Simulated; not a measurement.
The calculation used DFT PBE, scalar-relativistic, plane waves, PAW. Settings: cutoff 420 eV, Γ-centred meshes spaced at most about 0.3 Å⁻¹, and about 0.25 Å⁻¹ or finer for metals (2π included), Gaussian smearing. No spin polarisation in the final relaxations.

These are static total energies at zero pressure. All come from trial cells, and lower structures may exist.

Question: These unrelaxed guesses for Zn₂CdTe₃ are each relaxed within their symmetry. Order them by the energy at which they end, lowest first.
A.

```
CELL_PARAMETERS angstrom
-2.09935 2.09935 8.90677
2.09935 -2.09935 8.90677
2.09935 2.09935 -8.90677
ATOMIC_POSITIONS crystal
Zn 0.66667 0.66667 0.00000
Zn 0.33333 0.33333 0.00000
Cd 0.00000 0.00000 0.00000
Te 0.83333 0.83333 0.00000
Te 0.50000 0.50000 0.00000
Te 0.16667 0.16667 0.00000
```

B.

```
CELL_PARAMETERS angstrom
4.19869 0.00000 0.00000
-2.09935 3.63617 0.00000
0.00000 0.00000 10.28465
ATOMIC_POSITIONS crystal
Zn 0.33333 0.66667 0.66667
Zn 0.66667 0.33333 0.33333
Cd 0.00000 0.00000 0.00000
Te 0.00000 0.00000 0.75000
Te 0.33333 0.66667 0.41667
Te 0.66667 0.33333 0.08333
```

Answer: B (ends in P3m1, 0 meV/atom), A (ends in I4/mmm, 262 meV/atom).

Spin–orbit coupling, which can matter for Te, is left out. Cells relaxed within their symmetry can be saddle points. Some candidate types were left out of the draw beforehand, so a known form may be missing.

Of two of the runs behind this (PBE cell relaxation; inputs of 6 atoms), the shorter took 83 s of wall time and the longer 8.7 min, on one thread of Intel Xeon Platinum 8259CL (Skylake/Cascade Lake). Launch command: `dft run input.yaml --threads 1 --pin off --max-ram 2560MiB --backend cpu --events-out ev --progress --plain --runs-dir out`. The hosts were shared, and the program was a development build.
